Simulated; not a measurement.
The calculation used DFT PBE, scalar-relativistic, plane waves, PAW. All cells share a 420 eV cutoff and Γ-centred k meshes spaced about 0.3 Å⁻¹ or finer (0.25 for metals, 2π included). No spin polarisation.

This relaxed SrAl2O5 cell comes from a structure search over trial cells.

```
Sr Al O
1.0
     3.51335    0.00000    0.00000
     0.00000   10.65754    0.00000
     0.00000    0.00000    5.90267
Sr Al O
2 4 10
Direct
  0.00000 0.50000 0.94193
  0.50000 0.00000 0.05807
  0.50000 0.64601 0.51156
  0.50000 0.35399 0.51156
  0.00000 0.14601 0.48844
  0.00000 0.85399 0.48844
  0.50000 0.57105 0.22396
  0.50000 0.42895 0.22396
  0.50000 0.50000 0.66469
  0.00000 0.69124 0.60987
  0.00000 0.30876 0.60987
  0.00000 0.07105 0.77604
  0.00000 0.92895 0.77604
  0.00000 0.00000 0.33531
  0.50000 0.19124 0.39013
  0.50000 0.80876 0.39013
```

**Question.** Is it a true minimum?

**Answer.** As far as tested, yes. The phonons on a 2×1×1 q mesh of the computed 16-atom cell show no imaginary mode. After random moves of the atoms it relaxes back. The optical modes at Γ run from 81 to 808 cm⁻¹ without the long-range field that lifts LO modes in polar insulators. Around Sr lie 6 O at 2.40–2.54 Å, 2 O at 2.83 Å and 4 Al at 3.46 Å; around Al lie 5 O at 1.80–1.91 Å, 2 Al at 2.83 Å, 1 O at 2.87 Å, 1 Al at 3.11 Å and 2 Sr at 3.46 Å; around O on a site of symmetry m lie 1 O at 1.51 Å, 1 Al at 1.88 Å and 2 Sr at 2.54 Å; O on a site of symmetry mm2 is surrounded by 2 Al at 1.80 Å and 2 Sr at 2.40 Å; 1 more site not described.

Wall-clock times, where recorded: PBE cell relaxation (16 atoms), 45 s on one thread; PBE phonon run, 5 min on 3 threads. They ran on Intel Xeon 6975P-C (Granite Rapids). Launch command of the longer: `dft run input.yaml --threads 3 --pin off --max-ram 7680MiB --backend cpu --events-out ev --progress --plain --runs-dir out`. This isn't a like-for-like benchmark. The hosts were shared, and the program was a development build.
